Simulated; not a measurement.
Structure optimisation: caesium, A15

Method: DFT, r2SCAN, plane waves (500 eV) with PAW, scalar-relativistic. The PAW files were generated under PBE, with cores re-solved for the functional.

k-point mesh 3×3×3, Fermi-Dirac smearing 0.1 eV, no spin polarisation. Cell and atoms relax.

Starting structure:

```yaml
crystal:
  lattice:
    - [9.5958393591, 0.0, 0.0]
    - [0.0, 9.5958393591, 0.0]
    - [0.0, 0.0, 9.5958393591]
  atoms:
    - { symbol: Cs, position: [0.0, 0.0, 0.0] }
    - { symbol: Cs, position: [0.5, 0.5, 0.5] }
    - { symbol: Cs, position: [0.25, 0.0, 0.5] }
    - { symbol: Cs, position: [0.75, 0.0, 0.5] }
    - { symbol: Cs, position: [0.5, 0.25, 0.0] }
    - { symbol: Cs, position: [0.5, 0.75, 0.0] }
    - { symbol: Cs, position: [0.0, 0.5, 0.25] }
    - { symbol: Cs, position: [0.0, 0.5, 0.75] }
hamiltonian:
  xc: r2scan
  pseudopotentials:
    kind: paw
    paw:
      Cs: "pseudopotentials/Cs.paw"
basis:
  ecutwfc: 500
  fft_grid_basis: typed
kpoints:
  mp_grid: { grid: [3, 3, 3], shift: [0, 0, 0] }
magnetization:
  spin_polarized: false
scf:
  occupations: { method: fermi_dirac, width: 0.1 }
relax:
  max_steps: 60
  f_tol: 0.01
  cell: {}
```

Problem. What cell does the relaxation end in?

Solution. Pm-3n with a = 9.970 Å; 123.86 Å³ per atom against 110.45 at the start (12.1 %).

Problem. How much energy does the relaxation gain?

Solution. 9.5 meV per atom.

Path of the relaxation (the plane waves are chosen anew near the end, which can shift the energy a little):

```csv
step,E − E(final) (meV/atom),V (Å³/atom),P (GPa),max force (eV/Å)
0,9.53,110.448,0.24,0.000
1,7.86,111.606,0.22,0.000
2,0.12,122.522,0.02,0.000
3,0.02,123.861,0.00,0.000
4,0.00,123.861,0.00,0.000
```

The r2SCAN relaxation behind this (8 atoms in its input) took 3.3 min of wall time on 2 threads (processor not recorded). The program was a development build.
